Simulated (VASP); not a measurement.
# CdS: transport in the constant relaxation-time approximation, by functional and spin-orbit coupling

CdS, F-43m (no. 216), 2 atoms in the cell.

| Functional | Spin-orbit coupling | Variation | Dense mesh (KPOINTS_ELPH) | Electron mobility at 300 K (cm^2/(V s)) | Hole mobility at 300 K (cm^2/(V s)) | Electrons less holes for that mobility (10^18 cm^-3) | Holes less electrons for that mobility (10^18 cm^-3) | Seebeck coefficient under electron doping at 300 K (uV/K) | Time (s) |
|---|---|---|---|---|---|---|---|---|---|
| PBE | no | as recommended | 47 × 47 × 47 | 120 | 21 | 10.00 | 10.00 | -82 | 95 |
| PBEsol | no | as recommended | 47 × 47 × 47 | 128 | 22 | 10.00 | 10.00 | -76 | 89 |
| LDA | no | as recommended | 47 × 47 × 47 | 135 | 22 | 10.00 | 10.00 | -71 | 94 |
| r2SCAN | no | as recommended | 47 × 47 × 47 | 106 | 22 | 10.00 | 10.00 | -94 | 327 |
| PBE | no | no spin-orbit coupling, the same coarser mesh | 32 × 32 × 32 | 128 | 22 | 10.00 | 10.00 | -76 | 37 |
| PBE | no | range of temperatures, another relaxation time | 47 × 47 × 47 | 60 | 11 | 10.00 | 10.00 | -82 | 98 |
| PBE | no | linear energy grid | 47 × 47 × 47 | 120 | 21 | 10.00 | 10.00 | -82 | 86 |
| PBE | no | band velocities written | 8 × 8 × 8 | 57 | 29 | 10.00 | 10.00 | -74 | 6.9 |
| PBE | no | carriers typed another way | 47 × 47 × 47 | 107 | 21 | 20.16 | 20.16 | -56 | 89 |
| PBE | yes | spin-orbit coupling on, coarser mesh | 32 × 32 × 32 | 128 | 20 | 10.00 | 10.00 | -76 | 266 |

Limits: Conductivity, mobility and heat conductivity scale with the typed relaxation time, here the same at all temperatures, so the change of scattering with temperature is missing; rows 1, 2, 3, 4, 5, 6, 7, 8, 9: runs without spin-orbit coupling miss its shifts and splittings of the bands, which are large with heavy elements; convergence in the dense mesh isn't shown: a finer one can change the values by tens of percent, and electrons in a sharp valley severalfold.

## Input of the first row

INCAR:
```
SYSTEM = CdS
PREC = Accurate
ENCUT = 360
EDIFF = 1E-8
LREAL = .FALSE.
LASPH = .TRUE.
LWAVE = .FALSE.
LCHARG = .FALSE.
ALGO = Normal
NELM = 100
ISMEAR = 0
SIGMA = 0.01
EFERMI = MIDGAP
GGA = PE
ELPH_MODE = TRANSPORT
ELPH_SCATTERING_APPROX = CRTA
TRANSPORT_RELAXATION_TIME = 1E-14
ELPH_ISMEAR = -24
ELPH_SELFEN_TEMPS = 100 200 300 400 500
ELPH_SELFEN_CARRIER_DEN = -1e21 -1e20 -1e19 1e19 1e20 1e21
TRANSPORT_NEDOS = 2001
ELPH_FERMI_NEDOS = 2001
KPAR = 4
```

KPOINTS:
```
k-points
0
Gamma
  6 6 6
```

KPOINTS_ELPH:
```
Automatic mesh
0
Gamma
  47 47 47
  0 0 0
```

POSCAR:
```
CdS
1.0
    0.0000000000      2.9165000000      2.9165000000
    2.9165000000      0.0000000000      2.9165000000
    2.9165000000      2.9165000000      0.0000000000
Cd S
1 1
Direct
    0.0000000000      0.0000000000      0.0000000000
    0.7500000000      0.7500000000      0.7500000000
```

Commands:
```
cat potpaw_PBE.64/Cd/POTCAR potpaw_PBE.64/S/POTCAR > POTCAR
mpirun -np 4 vasp_std > vasp.out
```

Changes of the last row against the first:
```
+ LSORBIT = True
+ GGA_COMPAT = False
+ MAGMOM = 6*0
- mpirun -np 4 vasp_std > vasp.out
+ mpirun -np 4 vasp_ncl > vasp.out
(KPOINTS_ELPH)
-  47 47 47
+  32 32 32
```

VASP 6.6.1 took 95 s on 4 cores (Intel Xeon 6975P-C (Granite Rapids)), a shared host.
